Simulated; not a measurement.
**Energy, volume and coordination in Mg2GeN2**

These are results of an electronic-structure code, DFT PBE, scalar-relativistic, plane waves, PAW, not measurements. Settings: cutoff 420 eV, Γ-centred meshes spaced at most about 0.3 Å⁻¹, and about 0.25 Å⁻¹ or finer for metals (2π included), Gaussian smearing. No spin polarisation.

Temperature and zero-point effects are left out. Rows are sorted by volume; energies count from the lowest form computed. Coordination counts N atoms around Ge and Mg (those within 1.25 times the shortest such distance or 1.15 times the sum of covalent radii, 1.27 where that leaves under three; a plus sign parts nearer from farther groups; a slash parts the counts of unlike sites).

| row | form | source | atoms | coordination | V (Å³/atom) | gap on mesh (eV) | ΔE (meV/atom) |
| --- | --- | --- | --- | --- | --- | --- | --- |
| 1 | Immm | invented | 5 | Mg 4, Ge 4 | 11.9 | 0.17 | ? |
| 2 | I4/mmm | invented | 5 | Mg 5, Ge 2 | 12.0 | 0 | 60 |
| 3 | C2/c | invented | 10 | Mg 4, Ge 2+2 | 12.9 | 0.88 | 154 |
| 4 | R3m | invented | 5 | Mg 3/3+3, Ge 3 | 13.0 | 0.58 | 0 |
| 5 | C2/m | invented | 10 | Mg 4, Ge 2 | 13.4 | 0 | 193 |

The cell of row 1:

```
CELL_PARAMETERS angstrom
-1.50378 2.15703 4.58373
1.50378 -2.15703 4.58373
1.50378 2.15703 -4.58373
ATOMIC_POSITIONS crystal
Mg 0.67029 0.67029 0.00000
Mg 0.32971 0.32971 0.00000
Ge 0.00000 0.00000 0.00000
N 0.15285 0.65285 0.50000
N 0.84715 0.34715 0.50000
```

Question: Estimate the missing energy, and say where the row ranks.

Answer: 193 meV/atom, which puts it above row 3 and level, within the accuracy, with row 5. Counting N atoms around Ge and Mg, row 1 has Mg 4, Ge 4 and the lowest form (row 4) has Mg 3/3+3, Ge 3.

An observed structure of this formula, if there is one, may be missing.

Kohn–Sham gaps at this level usually fall short of measured ones. The zero gap of I4/mmm may come from the functional, which often closes small gaps. Cells relaxed within their symmetry can be saddle points. Some types were kept out of the candidates beforehand, so the set may lack a known form.

Charge balance makes this a Ge(II) nitride, and the lowest form, R3m, gives Ge three N neighbours, the usual choice for a cation with an s² lone pair. In Immm, Ge instead sits at an inversion centre in a planar four-coordinate site, within edge-sharing chains. Inversion forbids the on-site s–p mixing that would push the lone pair to one side, which probably accounts for much of the 193 meV/atom.

Ge coordination alone doesn't set the order, since I4/mmm and C2/m both have two-coordinate Ge yet lie far apart. The three forms with only four-coordinate Mg are the highest, which suggests that the ionic Mg–N framework matters as well. Density is no guide either: Immm is the most compact form but shares the top of the range. Compression should favour I4/mmm over R3m, as it is denser and only moderately higher in energy. The ranking doesn't show whether any of these forms would survive disproportionation into elemental Ge and Ge(IV) nitrides.
